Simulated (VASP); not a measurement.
# C₂H₃F: core-level shifts with a core hole

C₂H₃F, molecule in box, 6 atoms in the cell. LDA, core levels, final state with a core hole; PAW potentials C, F, H (LDA set).

Element with the hole: C; Shell: 1s; Electrons taken from the shell: 0.25; Excited electron: added to the valence; Cell repeated: 1 × 1 × 1.

## Input

INCAR:
```
SYSTEM = H3C2F
GGA = CA
PREC = Accurate
ENCUT = 500
EDIFF = 1E-5
LREAL = .False.
LASPH = .True.
ALGO = Normal
NELM = 120
LWAVE = .False.
LCHARG = .False.
ISMEAR = 0
SIGMA = 0.05
ICORELEVEL = 2
CLNT = 1
CLN = 1
CLL = 0
CLZ = 0.25
NBANDS = 20
```

KPOINTS:
```
k-points
0
Gamma
  1 1 1
```

POSCAR.step1:
```
H3C2F
1.0
   12.0000000000      0.0000000000      0.0000000000
    0.0000000000     12.0000000000      0.0000000000
    0.0000000000      0.0000000000     11.0000000000
C C F H
1 1 1 3
Direct
    0.5418250000      0.5061541700      0.5382863600
    0.4563083300      0.5138791700      0.4637954500
    0.5815083300      0.4081458300      0.5763681800
    0.4140000000      0.4405708300      0.4298136400
    0.4276416700      0.5953541700      0.4358954500
    0.5881666700      0.5756291700      0.5759318200
```

POSCAR.step2:
```
H3C2F
1.0
   12.0000000000      0.0000000000      0.0000000000
    0.0000000000     12.0000000000      0.0000000000
    0.0000000000      0.0000000000     11.0000000000
C C F H
1 1 1 3
Direct
    0.4563083300      0.5138791700      0.4637954500
    0.5418250000      0.5061541700      0.5382863600
    0.5815083300      0.4081458300      0.5763681800
    0.4140000000      0.4405708300      0.4298136400
    0.4276416700      0.5953541700      0.4358954500
    0.5881666700      0.5756291700      0.5759318200
```

Commands (each step's output is kept before the next begins):
```
cat potpaw_LDA.64/C/POTCAR potpaw_LDA.64/C/POTCAR potpaw_LDA.64/F/POTCAR potpaw_LDA.64/H/POTCAR > POTCAR
cp POSCAR.step1 POSCAR
mpirun -np 4 vasp_gam > vasp.out
rm WAVECAR CHG
cp POSCAR.step2 POSCAR
mpirun -np 4 vasp_gam > vasp.out
```

## Result

C 1s binding energy by site (the hole sits on the first atom of each POSCAR):

| Site | Against the first (eV) |
|---|---|
| first atom of POSCAR.step1 | 0.00 |
| first atom of POSCAR.step2 | -2.13 |

VASP 6.6.1 took 58 s on 4 cores (Intel Xeon Platinum 8488C (Sapphire Rapids)), a shared host.
